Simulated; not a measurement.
# LaOF (P4/nmm): the equilibrium volume

At what volume is LaOF (P4/nmm) free of pressure? The cell was built by placing the elements on the sites of a structure type; the runs don't test whether it is the stable form.

Program: an electronic-structure code. Level of theory: DFT PBEsol, scalar-relativistic, plane waves, PAW. These are calculated values, not measurements.

1 further run of the same task is left out (it didn't finish).

## Step 1: The system as given

The structure is tetragonal, space group P4/nmm (No. 129). The conventional cell has a = 3.819 Å, b = 3.819 Å, c = 6.734 Å, α = 90.00°, β = 90.00°, γ = 90.00°. La (site symmetry 4mm) has 4 O at 2.36 Å and 5 F at 2.87 to 2.99 Å as nearest neighbours. O (site symmetry -4m2) is surrounded by 4 La at 2.36 Å. F (site symmetry 4mm) is surrounded by 5 La at 2.87 to 2.99 Å.

Coordinates:

```cif
data_structure
_symmetry_space_group_name_H-M 'P 1'
_symmetry_Int_Tables_number 1
_cell_length_a 3.8195
_cell_length_b 3.8195
_cell_length_c 6.7338
_cell_angle_alpha 90.000
_cell_angle_beta 90.000
_cell_angle_gamma 90.000
_cell_volume 98.24
loop_
_atom_site_label
_atom_site_type_symbol
_atom_site_fract_x
_atom_site_fract_y
_atom_site_fract_z
_atom_site_occupancy
La1 La 0.50000 0.00000 0.20580 1
La2 La 0.00000 0.50000 0.79420 1
O1 O 0.00000 0.00000 0.00000 1
O2 O 0.50000 0.50000 0.00000 1
F1 F 0.50000 0.00000 0.64970 1
F2 F 0.00000 0.50000 0.35030 1
```

## Step 2: The first run (PBEsol, 6×6×4 mesh)

Input file input.yaml:

```yaml
crystal:
  lattice:
    - [3.81948729, 0.0, 0.0]
    - [0.0, 3.81948729, 0.0]
    - [0.0, 0.0, 6.73382114]
  atoms:
    - { symbol: La, position: [0.5, 0.0, 0.2058] }
    - { symbol: La, position: [0.0, 0.5, 0.7942] }
    - { symbol: O, position: [0.0, 0.0, 0.0] }
    - { symbol: O, position: [0.5, 0.5, 0.0] }
    - { symbol: F, position: [0.5, 0.0, 0.6497] }
    - { symbol: F, position: [0.0, 0.5, 0.3503] }
basis:
  ecutwfc: 420
kpoints:
  mp_grid: { grid: [6, 6, 4] }
hamiltonian:
  xc: pbesol
scf:
  occupations: { method: gaussian, width: 0.1 }
output:
  forces: true
  stress: true
  eigenvalues: true
```

Started as:

```console
> dft run input.yaml --threads 8 --pin off --max-ram 14336MiB --backend cpu --events-out ev --progress --plain --runs-dir out
```

Output, cut to the lines that bear on the results:

```text
Warning: RAYON_NUM_THREADS=8 ignored (pool sized by the plan → 8); use --threads N
[...]
Pseudopotentials: kind: paw
Pseudopotential: La, paw, valence charge 11, recommended cutoff 420 eV (normal), La.paw
Pseudopotential: O, paw, valence charge 6, recommended cutoff 420 eV (normal), O.paw
Pseudopotential: F, paw, valence charge 7, recommended cutoff 420 eV (normal), F.paw
Functional definition: PBEsol
[...]
Crystal: 6 atoms, lattice volume = 98.236 Å³
Basis set: ecut = 420 eV, 1911 PW (Γ), exchange–correlation on 54×54×96 points (8 copies of the dense FFT grid, shifted against one another)
Bands: 30, of which v1, the nominal top of the filled ones, is band 24 counted from 1 (23 counted from 0)
Symmetry: 16 space group operations
Space group: P4/nmm (ITA 129), of the structure as read, at distance tolerance 4.6e-5 Å
k-points: 30 of 144
[...]
SCF iter   1: F=—  HF=-15056.610412 eV  |F-HF|=—  |Δ(HF+E_count)|=         —  Δρ=1.46e-2  dr2=1.58e-1  ethr=1.77e-3  ⟨swp⟩=5.2  Hψ=3780  notcnv=0
[...]
SCF iter   7: F=-15056.574861 eV  HF=-15056.574861 eV  |F-HF|=9.13e-8  |Δ(HF+E_count)|=   6.66e-7  Δρ=7.91e-6  dr2=5.54e-8  ethr=2.08e-10  ⟨swp⟩=12.9  Hψ=5220  notcnv=0
[...]
SCF converged after 7 iterations
Free energy (F): -15056.574861 eV
[...]
E sigma→0 (E₀):  -15056.574861 eV
Fermi energy:    9.831280 eV
[...]
--- Forces (eV/Å), atoms counted from 1 ---
  atom   1  La     0.00000000     0.00000000    -1.15077493
  atom   2  La     0.00000000     0.00000000     1.15077493
  atom   3  O      0.00000000     0.00000000     0.00000000
  atom   4  O      0.00000000     0.00000000     0.00000000
  atom   5  F      0.00000000     0.00000000    -0.46239070
  atom   6  F      0.00000000     0.00000000     0.46239070
[...]
--- Stress (GPa, compression-positive) ---
       -3.644976       0.000000       0.000000
        0.000000      -3.644976       0.000000
        0.000000       0.000000     -12.193448
  P = ⅓ Tr σ = -6.4945 GPa (-64.945 kbar)
--- Band table (eV; the first three rows and the last of 30) ---
[...]
```

It took 0.95 s on 8 threads of Arm Neoverse V2, shared host; peak memory 0.52 GiB.

In short: volume 16.373 Å³/atom, pressure -6.49 GPa, mesh gap 3.50 eV.

## Step 3: Relaxing cell and atoms (PBEsol, 6×6×4 mesh)

Changes to input.yaml since step 2:

```diff
@@ -24 +24,6 @@
   eigenvalues: true
+relax:
+  adjacent_minimum: "off"
+  f_tol: 0.05
+  max_steps: 80
+  cell: { stress_tol: 0.5 }
```

Started as:

```console
> dft run input.yaml --threads 8 --pin off --max-ram 14336MiB --backend cpu --events-out ev --progress --plain --runs-dir out
```

Output:

```text
Warning: RAYON_NUM_THREADS=8 ignored (pool sized by the plan → 8); use --threads N
Engine: dft, aarch64-unknown-linux-gnu
[... 5 set-up lines as earlier in the session ...]
  exchange = pbesol_x
  correlation = pbesol_c
Crystal: 6 atoms, lattice volume = 98.236 Å³
Basis set: ecut = 420 eV, 1911 PW (Γ), exchange–correlation on 54×54×96 points (8 copies of the dense FFT grid, shifted against one another)
Bands: 30, of which v1, the nominal top of the filled ones, is band 24 counted from 1 (23 counted from 0)
[... 2 set-up lines as earlier in the session ...]
k-points: 30 of 144
Non-local potential: La, projectors of the file, l = 0: 3, l = 1: 2, l = 2: 2, l = 3: 3
Non-local potential: O, projectors of the file, l = 0: 2, l = 1: 2, l = 2: 1
Non-local potential: F, projectors of the file, l = 0: 2, l = 1: 2, l = 2: 1
PAW form: soft (Blöchl's): semilocal exchange-correlation on the pseudo side does not see the compensation charge
PAW frozen core: La, regenerated for the run's functional, and the local potential with it (the file was generated under x = pbe(κ = 0.804, μ = 0.2195149727645171), c = pbe(β = 0.06672455060314922))
PAW frozen core: O, regenerated for the run's functional, and the local potential with it (the file was generated under x = pbe(κ = 0.804, μ = 0.2195149727645171), c = pbe(β = 0.06672455060314922))
PAW frozen core: F, regenerated for the run's functional, and the local potential with it (the file was generated under x = pbe(κ = 0.804, μ = 0.2195149727645171), c = pbe(β = 0.06672455060314922))
PAW one-centre angular grid: La, 590 points (default); XC on 64 Gauss nodes
PAW one-centre angular grid: O, 110 points (default); XC on 64 Gauss nodes
PAW one-centre angular grid: F, 110 points (default); XC on 64 Gauss nodes
Initial density: superposition of atomic densities (neutral atoms: chi_scale 0, normalization atom), corrected by the library's trained network
Initial wavefunctions: pseudopotential atomic-orbital guess
Functional: x = pbesol(κ = 0.804, μ = 0.12345679012345678), c = pbesol(β = 0.046)
SCF iter   1: F=—  HF=-15056.610412 eV  |F-HF|=—  |Δ(HF+E_count)|=         —  Δρ=1.46e-2  dr2=1.58e-1  ethr=1.77e-3  ⟨swp⟩=5.2  Hψ=3780  notcnv=0
preconditioner: auto → Resta (q_TF=auto, 2.421 Å⁻¹)  ε∞=4.8  [insulator: Δε(μ)=3.333 eV  Ē_g=12.769 eV  σ=0.100 eV  W_gap=1.00  n_scr=20 (ndim 8)  ℏωp=24.9 eV  f_vac=0.047  D(μ)=0.00/eV (n_scr^D=0)  ε∞_Penn≈4.8]
SCF iter   2: F=—  HF=-15056.576990 eV  |F-HF|=—  |Δ(HF+E_count)|=   3.34e-2  Δρ=4.43e-3  dr2=1.41e-2  ethr=3.30e-4  ⟨swp⟩=4.0  Hψ=2183  notcnv=0  defer=26
SCF iter   3: F=—  HF=-15056.574493 eV  |F-HF|=—  |Δ(HF+E_count)|=   2.50e-3  Δρ=1.32e-3  dr2=1.19e-3  ethr=2.95e-5  ⟨swp⟩=2.0  Hψ=1307  notcnv=0  defer=26
SCF iter   4: F=—  HF=-15056.574872 eV  |F-HF|=—  |Δ(HF+E_count)|=   3.79e-4  Δρ=6.19e-4  dr2=2.89e-4  ethr=2.47e-6  ⟨swp⟩=2.0  Hψ=1588  notcnv=0  defer=26
SCF iter   5: F=—  HF=-15056.574853 eV  |F-HF|=—  |Δ(HF+E_count)|=   1.94e-5  Δρ=1.58e-4  dr2=2.25e-5  ethr=6.02e-7  ⟨swp⟩=2.0  Hψ=1533  notcnv=0  defer=26
SCF iter   6: F=—  HF=-15056.574860 eV  |F-HF|=—  |Δ(HF+E_count)|=   7.06e-6  Δρ=2.93e-5  dr2=7.94e-7  ethr=4.69e-8  ⟨swp⟩=2.0  Hψ=1440  notcnv=0  defer=26
SCF iter   7: F=-15056.574861 eV  HF=-15056.574861 eV  |F-HF|=9.13e-8  |Δ(HF+E_count)|=   6.66e-7  Δρ=7.91e-6  dr2=5.54e-8  ethr=2.08e-10  ⟨swp⟩=12.9  Hψ=5220  notcnv=0
SCF 1 converged in 7 iterations: F = -15056.574861 eV  dr2 = 5.54e-8
relax step   1: F+E_penalty+E_count = -15056.57486079 eV  Δ(F+E_penalty+E_count) = +0.000e0 eV  max|allowed force component| = 1.151e0 eV/Å  Δτ_max = 0.0000 Å  P = -6.494 GPa  Ω = 98.236 Å³  (7 SCF iters, dr2 threshold 1.00e-7 eV, accepted)
[... from here on, the SCF cycles and remarks between the steps are left out ...]
relax step   2: F+E_penalty+E_count = -15056.81058084 eV  Δ(F+E_penalty+E_count) = -2.357e-1 eV  max|allowed force component| = 1.963e0 eV/Å  Δτ_max = 0.1038 Å  P = +3.454 GPa  Ω = 92.774 Å³  energy of the carried Pulay correction = +1.847e-2 eV  (8 SCF iters, dr2 threshold 6.00e-7 eV, accepted)
relax step   3: F+E_penalty+E_count = -15057.09583043 eV  Δ(F+E_penalty+E_count) = -2.852e-1 eV  max|allowed force component| = 1.631e-1 eV/Å  Δτ_max = 0.1092 Å  P = +4.739 GPa  Ω = 88.300 Å³  energy of the carried Pulay correction = +3.441e-2 eV  (8 SCF iters, dr2 threshold 6.00e-7 eV, accepted)
relax step   4: F+E_penalty+E_count = -15057.14579114 eV  Δ(F+E_penalty+E_count) = -4.996e-2 eV  max|allowed force component| = 4.719e-1 eV/Å  Δτ_max = 0.0961 Å  P = +0.045 GPa  Ω = 92.217 Å³  energy of the carried Pulay correction = +2.042e-2 eV  (7 SCF iters, dr2 threshold 6.00e-7 eV, accepted)
relax step   5: F+E_penalty+E_count = -15057.17343539 eV  Δ(F+E_penalty+E_count) = -2.764e-2 eV  max|allowed force component| = 7.938e-2 eV/Å  Δτ_max = 0.0404 Å  P = -0.593 GPa  Ω = 93.127 Å³  energy of the carried Pulay correction = +1.725e-2 eV  (7 SCF iters, dr2 threshold 6.00e-7 eV, accepted)
relax step   6: F+E_penalty+E_count = -15057.17592392 eV  Δ(F+E_penalty+E_count) = -2.489e-3 eV  max|allowed force component| = 9.796e-2 eV/Å  Δτ_max = 0.0167 Å  P = +0.864 GPa  Ω = 92.526 Å³  energy of the carried Pulay correction = +1.934e-2 eV  (7 SCF iters, dr2 threshold 6.00e-7 eV, accepted)
relax step   7: F+E_penalty+E_count = -15057.17857663 eV  Δ(F+E_penalty+E_count) = -2.653e-3 eV  max|allowed force component| = 1.468e-3 eV/Å  Δτ_max = 0.0064 Å  P = -0.014 GPa  Ω = 93.101 Å³  energy of the carried Pulay correction = +1.734e-2 eV  (6 SCF iters, dr2 threshold 6.00e-7 eV, accepted)
relax step   8: F+E_penalty+E_count = -15057.18382768 eV  Δ(F+E_penalty+E_count) = -5.251e-3 eV  max|allowed force component| = 1.685e-3 eV/Å  Δτ_max = 0.0000 Å  P = +0.026 GPa  Ω = 93.101 Å³  stress off target by 3.98e-1 GPa  SCF on the basis re-selected at this cell (its energy is not comparable with the rows above)  (5 SCF iters)
basis re-selected at this cell: Δ(F+E_penalty+E_count) = -5.251e-3 eV, ΔP = +0.040 GPa vs the last step (what re-selecting the basis moved, of the pressure what is left beyond the Pulay correction that the steps carried, after the strain that the cell walked since its last selection, with what the two solves' SCF thresholds leave and, on support functions, any second-order correction that the steps lacked; it is no measure of the basis error at this ecutwfc). The dense FFT grid was sized anew with the basis: this SCF ran on 27×27×45 points, the steps before it on 27×27×48, so part of this shift can come from that change (see relax.cell in the input reference). This SCF's stress stands 3.98e-1 GPa from its target on what of the cell is left free (relax.cell.stress_tol is 5.00e-1 GPa) and its largest allowed force component is 1.68e-3 eV/Å (relax.f_tol is 5.00e-2 eV/Å): within both
SCF converged after 5 iterations
Free energy (F): -15057.183828 eV
Harris-Foulkes:  -15057.183828 eV  (|F-HF|=1.01e-9)
Internal energy: -15057.183828 eV  (E = F + TS)
E sigma→0 (E₀):  -15057.183828 eV
Fermi energy:    10.429357 eV
--- Per-component energies (eV) ---
  E_band       = -73.102677
  E_kinetic    = 1150.559307
  E_local      = -2385.379168  (includes V_loc(G=0)·N_el)
  E_nonlocal   = 439.658969
  E_hartree    = 872.457642
  E_xc         = -582.984359
  E_vxc        = -688.568916  (∫ρ·V_xc dr)
  E_paw        = -11350.389092  (= ΣΔE_a)
  E_vpaw       = -334.297601  (= ΣTr[D̂ρ^β])
  E_aug_tail   = 0.008887  (compensation charges beyond the density's cutoff)
  E_ewald      = -3201.610495
  E_core_change = 0.494480  (= ΣΔE_core)
  E_smearing   = -0.000000  (= −TS)
  E_closure    = 0.000000  (closes the sum)
  Σ components = -15057.183828   (vs F -15057.183828, Δ=0.00e0)
--- Forces (eV/Å), atoms counted from 1 ---
  atom   1  La     0.00000000     0.00000000     0.00168462
  atom   2  La     0.00000000     0.00000000    -0.00168462
  atom   3  O      0.00000000     0.00000000     0.00000000
  atom   4  O      0.00000000     0.00000000     0.00000000
  atom   5  F      0.00000000     0.00000000     0.00058903
  atom   6  F      0.00000000     0.00000000    -0.00058903
  max |Σ_I F_I| component: 8.32e-17 eV/Å
--- Stress (GPa, compression-positive) ---
        0.238401      -0.000000       0.000000
       -0.000000       0.238401       0.000000
        0.000000       0.000000      -0.397636
  P = ⅓ Tr σ = 0.0264 GPa (0.264 kbar)
--- Band table (eV; the first three rows and the last of 30) ---
  k-point 0: bands = ["-21.3010", "-21.0083", "-13.0820", "-12.8599", "-8.6223", "-7.0987", "-5.1399", "-5.1399", "-4.5992", "-4.5568", "-4.5568", "-2.9002", "4.9867", "4.9867", "5.1575", "5.1592", "5.7564", "5.7564", "6.0494", "6.5662", "6.5662", "6.6971", "8.0087", "8.0087", "12.5541", "12.8507", "13.5119", "13.5590", "13.7695", "13.7695"]
[... 3 lines left out ...]
--- Relaxed structure (7 steps of the walk, 7 accepted, 1 SCFs on fresh bases) ---
  F+E_penalty+E_count = -15057.18382768 eV   max|allowed force component| = 1.685e-3 eV/Å   (the final SCF, on the basis selected at the relaxed cell)
  cell:  # Å, volume = 93.1014 Å³
    - [3.9381723526407058, -7.971223522991803e-35, 0.0]
    - [-7.971223522991803e-35, 3.9381723526407058, 0.0]
    - [0.0, 0.0, 6.002975941301844]
  atoms:
    - { symbol: La, position: [0.5000000000000001, -1.6413991534412664e-38, 0.20883898059755443] }
    - { symbol: La, position: [-6.631252579902566e-36, 0.5000000000000001, 0.7911610194024459] }
    - { symbol: O, position: [1.8974574213780606e-35, -4.7436435534451516e-36, 4.293558936575317e-19] }
    - { symbol: O, position: [0.5000000000000001, 0.5000000000000001, 4.293558936575317e-19] }
    - { symbol: F, position: [0.5000000000000001, 3.135072383072748e-36, 0.6134583276311357] }
    - { symbol: F, position: [4.497433680428965e-36, 0.5000000000000001, 0.3865416723688645] }
```

It took 7.9 s on 8 threads of Arm Neoverse V2, shared host; peak memory 0.55 GiB.

Relaxation path:

```
step  energy from step 1 (meV/atom)  largest force component (eV/Å)  pressure (GPa)  volume (Å³/atom)
   1                            0.0                           1.151           -6.49            16.373
   2                          -39.3                           1.963            3.45            15.462
   3                          -86.8                           0.163            4.74            14.717
   4                          -95.2                           0.472            0.04            15.370
   5                          -99.8                           0.079           -0.59            15.521
   6                         -100.2                           0.098            0.86            15.421
   7                         -100.6                           0.001           -0.01            15.517
   8                         -101.5                           0.002            0.03            15.517
```

Step 1 is the start. Step 8 repeats the geometry before it on a plane-wave basis chosen anew for the final cell, which shifts the energy by -0.9 meV/atom.

In short: volume 15.517 Å³/atom, pressure 0.03 GPa, gap on the mesh 4.25 eV.

[end of part 1 of 2]
